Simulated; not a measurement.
Computed with DFT PBE, scalar-relativistic, plane waves, PAW. Each cell gets a short relaxation within its symmetry: 420 eV, a coarse mesh through Γ, smearing of 0.15 eV, at most 16 steps to 0.08 eV/Å and 0.8 GPa. No spin polarisation. Energies are free energies per atom, good to some tens of meV/atom, end volumes are rough, and groups of ends are read at 0.1 Å.

These relaxed cells of Be₃CdO₄ both derive from the zinc-blende structure, more or less distorted, and differ in how Be and Cd are arranged on its sites.

Cell 1.

```
CELL_PARAMETERS angstrom
-2.12181 2.12181 3.98487
2.12181 -2.12181 3.98487
2.12181 2.12181 -3.98487
ATOMIC_POSITIONS crystal
Be 0.25000 0.75000 0.50000
Be 0.75000 0.25000 0.50000
Be 0.50000 0.50000 0.00000
Cd 0.00000 0.00000 0.00000
O 0.44057 0.84947 0.00000
O 0.84947 0.44057 0.00000
O 0.15053 0.15053 0.59110
O 0.55943 0.55943 0.40890
```

Cell 2.

```
CELL_PARAMETERS angstrom
4.19433 0.00000 0.00000
0.00000 4.19433 0.00000
0.00000 0.00000 4.19433
ATOMIC_POSITIONS crystal
Be 0.50000 0.50000 0.00000
Be 0.50000 0.00000 0.50000
Be 0.00000 0.50000 0.50000
Cd 0.00000 0.00000 0.00000
O 0.71376 0.28624 0.71376
O 0.71376 0.71376 0.28624
O 0.28624 0.28624 0.28624
O 0.28624 0.71376 0.71376
```

Problem. Which ordering is lower in energy, and by how much?

Solution. Cell 1 (I-42m) is lower; cell 2 (P-43m) lies about 0.10 eV/atom higher. Cell 1, 9.0 Å³/atom: Be on a site of symmetry -4 has 4 O at 1.74 Å; around Be on a site of symmetry -42m lie 4 O at 1.69 Å; around Cd lie 4 O at 2.12 Å; O is surrounded by 3 Be at 1.69–1.74 Å and 1 Cd at 2.12 Å. Cell 2, 9.2 Å³/atom: Be is surrounded by 4 O at 1.75 Å; Cd has 4 O at 2.08 Å; around O lie 3 Be at 1.75 Å and 1 Cd at 2.08 Å. Another cell of the search lies lower still, by about 0.08 eV/atom.

Cells relaxed within their symmetry can be saddle points. Other orderings may lie lower.

Timing: of two of the runs behind this (PBE cell relaxation; inputs of 8 atoms), the shorter took 2.8 s of wall time and the longer 9 s, on one thread of Intel Xeon 6975P-C (Granite Rapids). Launch command: `dft run input.yaml --threads 1 --pin off --max-ram 2560MiB --backend cpu --events-out ev --progress --plain --runs-dir out`. The hosts were shared, and the program was a development build.
